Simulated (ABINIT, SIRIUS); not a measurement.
Given: the input of a run of SIRIUS 7.10.0 on SiTe. Atoms were shifted at random by some hundredths of an Å from the given cell, which wasn't relaxed again for these runs. The cell comes from a database or a generator and needn't be the stable form of this composition.

Contents of sirius.json:

```json
{
  "control": {
    "processing_unit": "cpu",
    "verbosity": 2,
    "num_bands_to_print": 17,
    "print_forces": true,
    "print_stress": true
  },
  "parameters": {
    "electronic_structure_method": "pseudopotential",
    "xc_functionals": ["XC_GGA_X_PBE", "XC_GGA_C_PBE"],
    "gk_cutoff": 9.0,
    "pw_cutoff": 18.0,
    "ngridk": [8, 8, 6],
    "shiftk": [0, 0, 0],
    "smearing": "fermi_dirac",
    "smearing_width": 0.0018374661,
    "num_bands": 17,
    "num_mag_dims": 0,
    "num_dft_iter": 100,
    "energy_tol": 1e-08,
    "density_tol": 1e-06
  },
  "iterative_solver": {
    "type": "davidson",
    "min_tolerance": 1e-09,
    "tolerance_scale": [0.1, 0.25]
  },
  "mixer": {
    "type": "anderson",
    "beta": 0.7,
    "max_history": 8
  },
  "settings": {
    "tol_ne": 1e-10,
    "pseudo_grid_cutoff": 6.5
  },
  "unit_cell": {
    "lattice_vectors": [
      [7.019077548071, 0.0, 0.0],
      [-3.509538774035, 6.078699467256, 0.0],
      [0.0, 0.0, 9.403981232503]
    ],
    "atom_coordinate_units": "lattice",
    "atom_types": ["Si", "Te"],
    "atom_files": {
      "Te": "Te.json",
      "Si": "Si.json"
    },
    "atoms": {
      "Si": [
        [-0.007981, -0.0077, 0.502713]
      ],
      "Te": [
        [0.000331, -0.012058, 0.002414]
      ]
    }
  }
}
```

Potentials or basis: PseudoDojo 0.4.1 PBE standard (scalar relativistic).

Launch:

```bash
$ upf_to_json Te.upf
$ upf_to_json Si.upf
$ OMP_NUM_THREADS=1 sirius.scf --input=sirius.json --output=out.json --task=0
```

Question: Set up the same calculation for ABINIT 10.8.3 (patched build). Potentials or basis there: JTH PAW PBE v2.0, cutoff 408 eV.

Answer: As run (cutoffs and basis follow the program's own potentials, and thresholds, step limits or extra output files can differ):

The input run.abi:

```
# Pseudopotentials
pp_dirpath "./"
pseudos "Si.GGA_PBE-JTH.xml, Te.GGA_PBE-JTH.xml"

# Structure
acell 3*1.0 Angstrom
rprim
     3.7143358800     0.0000000000     0.0000000000
    -1.8571679400     3.2167092300     0.0000000000
     0.0000000000     0.0000000000     4.9763725600
ntypat 2
znucl 14 52
natom 2
typat 1 2
xred
    -0.0079810000    -0.0077000000     0.5027130000
     0.0003310000    -0.0120580000     0.0024140000
chkprim 0
chksymtnons 0
tolsym 1.0e-6

# Plane-wave basis
ecut 15.0
pawecutdg 30.0
pawxcdev 0

# k points
kptopt 1
ngkpt 8 8 6
nshiftk 1
shiftk 0.0 0.0 0.0

# Exchange and correlation
ixc 11

# Bands and occupations
nband 9
occopt 3
tsmear 0.00183747

# SCF cycle
nstep 100
tolvrs 1.0e-9

# Output
iomode 3
prtwf 0
prteig 0
prtebands 0
enunit 1
prtden 1
prtvha 1
prtvclmb 1
prtpot 1
```

Potentials or basis: JTH PAW PBE v2.0.

Run with:

```sh
$ abinit run.abi > log 2>&1
```

Both were run:

|  | SIRIUS | ABINIT |
| --- | --- | --- |
| Pressure | 1.1 GPa | 1.4 GPa |
| Largest force | 0.065 eV/Å | 0.064 eV/Å |

The potentials hold 20 and 10 valence electrons a cell.

The undisturbed cell isn't at this level's minimum, so the move can lower the energy.

Pressure is positive in compression.

Wall time with 2 atoms in the input: PBE single point in ABINIT, 57 s on one thread of Arm Neoverse V1. The hosts were shared, so the times are rough.
